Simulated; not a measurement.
Level of theory: DFT PBE, scalar-relativistic, plane waves, PAW. All cells share a 420 eV cutoff and Γ-centred k meshes spaced at most about 0.3 Å⁻¹ (about 0.25 or finer for metals, 2π included). No spin polarisation.

Each guess is relaxed in cell and atoms at zero pressure, on a coarse mesh first where it starts far from rest and then on a converged one. The steps can't lower the symmetry of the start, but it can rise. Energies are static (0 K, no zero-point motion).

Two unrelaxed guesses for AsSe4:

A.

```yaml
crystal:
  lattice:
    - [5.30655, 0.00000, 0.00000]
    - [0.00000, 5.30655, 0.00000]
    - [0.00000, 0.00000, 5.30655]
  atoms:
    - { symbol: As, position: [0.00000, 0.00000, 0.00000] }
    - { symbol: Se, position: [0.25000, 0.25000, 0.25000] }
    - { symbol: Se, position: [0.75000, 0.75000, 0.25000] }
    - { symbol: Se, position: [0.25000, 0.75000, 0.75000] }
    - { symbol: Se, position: [0.75000, 0.25000, 0.75000] }
```

B.

```yaml
crystal:
  lattice:
    - [-3.50435, 3.50435, 3.50435]
    - [3.50435, -3.50435, 3.50435]
    - [3.50435, 3.50435, -3.50435]
  atoms:
    - { symbol: As, position: [0.00000, 0.00000, 0.00000] }
    - { symbol: Se, position: [0.34960, 0.34960, 0.34960] }
    - { symbol: Se, position: [0.65040, 0.00000, 0.00000] }
    - { symbol: Se, position: [0.00000, 0.00000, 0.65040] }
    - { symbol: Se, position: [0.00000, 0.65040, 0.00000] }
```

Question: Where do they end, and which end is lower?

Answer: B ends lower, by 24 meV/atom. A: P-43m at 29.9 Å³/atom → P-43m at 24.2 Å³/atom; B: I-43m at 34.4 Å³/atom → I-43m at 26.8 Å³/atom. Counting Se atoms around As (those within 1.25 times the shortest such distance or 1.15 times the sum of covalent radii, 1.27 where that leaves under three), the end of A and the end of B both have As 4. End of A. Conventional cell: a = 4.945 Å. Around As lie 4 Se at 2.41 Å; Se has 1 As at 2.41 Å. End of B. Conventional cell: a = 6.447 Å. As is surrounded by 4 Se at 2.41 Å; Se is surrounded by 1 As at 2.41 Å.

Ends held by symmetry can be saddle points. Neither end is the lowest form computed: that has space group I4/m (No. 87) and lies 123 meV/atom below the better end. Even the lowest of the cells shown lies +0.41 eV/atom against the elements. For metals, differences of a few meV/atom aren't resolved. Weakly bound directions are ill-defined at this level, which has no dispersion term (I-43m, P-43m), and this can change margins and order among such cells. In I-43m, P-43m an odd number of electrons in the primitive cell allows no gap without spin; a larger cell or a magnetic state could open one. Some candidate types were left out of the draw beforehand, so a known form may be missing.
